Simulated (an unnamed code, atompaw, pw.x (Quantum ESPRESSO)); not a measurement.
# What a changed setting does to a pw.x run (bcc Ru)

Potential: PAW, atompaw 4.2.0.5, PBEsol; core [Ar] 3d10, reference 4s2 4p6 4d7 5s1 5p0; waves: 4s (bound): rc 1.68 bohr; 5s (bound): rc 1.78 bohr; 4p (bound): rc 1.74 bohr; 5p (bound, empty): rc 2.32 bohr; 4d (bound): rc 2.12 bohr; 4d channel at 0.1 Ry: rc 2.12 bohr; local part: bessel scheme, radius 1.84 bohr; core correction: smooth core density matched at 2.28 bohr; augmentation: sinc compensation charge, radius 2.18 bohr; PAW radius 2.32 bohr; waves and projectors: custom polynom2 7 10 vanderbiltortho.

The reference run (k-mesh 15³, cutoffs 100/900 Ry, Fermi–Dirac 0.01 Ry, mixing_beta 0.4, conv_thr 1e-9, no spin) gives 3.80 GPa at 13.768 Å³/atom, where all-electron LAPW gives 0.38 GPa. This run, with its own iteration cap, changes input_dft to sla+noc, a wrong or extreme entry chosen on purpose.

```
&control
  calculation='scf', prefix='x', pseudo_dir='./', outdir='./tmp', tstress=.true., disk_io='none'
/
&system
  ibrav=0, nat=1, ntyp=1, ecutwfc=100, ecutrho=900, nbnd=16,
  occupations='smearing', smearing='fd', degauss=0.01, input_dft='sla+noc'
/
&electrons
  conv_thr=1e-09, mixing_beta=0.4, electron_maxstep=70
/
ATOMIC_SPECIES
Ru 1.0 Ru.UPF
CELL_PARAMETERS angstrom
  -1.50986096 1.50986096 1.50986096
  1.50986096 -1.50986096 1.50986096
  1.50986096 1.50986096 -1.50986096
ATOMIC_POSITIONS crystal
Ru 0.0000 0.0000 0.0000
K_POINTS automatic
15 15 15 0 0 0
```

```bash
pw.x < Ru.scf.in > Ru.scf.out
```

How does the run end?

It converges in 8 iterations; the free energy moves by +170.53 eV/atom and the pressure by +7.65 GPa. The functional is no longer that of the file, so the result is not meaningful.

```
Exchange-correlation= SLA+NOC
     Message from routine setup:
     using ibrav=0 with symmetry is DISCOURAGED, use correct ibrav instead
     lattice parameter (alat)  =       4.9419  a.u.
     unit-cell volume          =      92.9111 (a.u.)^3
     number of electrons       =        16.00
     number of Kohn-Sham states=           16
     kinetic-energy cutoff     =     100.0000  Ry
     charge density cutoff     =     900.0000  Ry
     scf convergence threshold =      1.0E-09
     Exchange-correlation= SLA+NOC
     number of k points=   120  Fermi-Dirac smearing, width (Ry)=  0.0100
     iteration #  1     ecut=   100.00 Ry     beta= 0.40
     total energy              =    -414.45196228 Ry
     estimated scf accuracy    <       0.15024689 Ry
     iteration #  2     ecut=   100.00 Ry     beta= 0.40
     total energy              =    -414.47119902 Ry
     estimated scf accuracy    <       0.00465985 Ry
     iteration #  3     ecut=   100.00 Ry     beta= 0.40
     total energy              =    -414.47046601 Ry
     estimated scf accuracy    <       0.00061925 Ry
     iteration #  4     ecut=   100.00 Ry     beta= 0.40
     total energy              =    -414.47053012 Ry
     estimated scf accuracy    <       0.00000344 Ry
     iteration #  5     ecut=   100.00 Ry     beta= 0.40
     total energy              =    -414.47053179 Ry
     estimated scf accuracy    <       0.00000038 Ry
     iteration #  6     ecut=   100.00 Ry     beta= 0.40
     total energy              =    -414.47053186 Ry
     estimated scf accuracy    <       0.00000001 Ry
     iteration #  7     ecut=   100.00 Ry     beta= 0.40
     total energy              =    -414.47053186 Ry
     estimated scf accuracy    <          5.6E-09 Ry
     iteration #  8     ecut=   100.00 Ry     beta= 0.40
     the Fermi energy is    25.1810 ev
!    total energy              =    -414.47053186 Ry
     estimated scf accuracy    <          4.9E-12 Ry
     smearing contrib. (-TS)   =      -0.00819314 Ry
     The total energy is F=E-TS. E is the sum of the following terms:
     one-electron contribution =     -30.78205395 Ry
     hartree contribution      =      27.83892076 Ry
     xc contribution           =     -17.58083605 Ry
     ewald contribution        =    -163.26160526 Ry
     one-center paw contrib.   =    -230.67676422 Ry
     convergence has been achieved in   8 iterations
          total   stress  (Ry/bohr**3)                   (kbar)     P=      114.52
     Message from routine punch:
     Nothing written, as per user request (disk_io='none')
```

The run took about 34 s on one core of a shared host (Intel(R) Xeon(R) Platinum 8259CL CPU @ 2.50GHz, 96 threads, 755 GiB, load 46).

Quantum ESPRESSO was version 7.5.
